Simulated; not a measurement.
# Equation of state of niobium, hcp

Level of theory: DFT, RPBE, plane waves (420 eV) with PAW, scalar-relativistic. (PAW data from PBE, frozen cores regenerated.)

The cell is scaled uniformly from the relaxed one, with fractional coordinates and shape fixed. Energies are extrapolated to zero smearing, pressures are those at the given smearing. Magnetic state: spin not included.

| V (Å³/atom) | E − E₀ (meV/atom) | P (GPa) |
| --- | --- | --- |
| 16.742 | 155.6 | 24.79 |
| 17.503 | 63.4 | 14.86 |
| 18.264 | 14.0 | 6.68 |
| 19.026 | 0.0 | -0.08 |
| 19.787 | 15.3 | -5.66 |
| 20.548 | 54.6 | -10.27 |
| 21.309 | 113.9 | -14.06 |

(1) Fit a third-order Birch-Murnaghan equation.

Answers

(1) V₀ = 18.98 Å³/atom, B₀ = 154 GPa, B₀′ = 3.8.

Run times: 7 timed runs behind this (RPBE equation of state) took 0.74 to 1.1 s of wall time each (median 0.97 s), on 2 threads of AMD EPYC 9R45 (Zen 5). Shared hosts; development build.
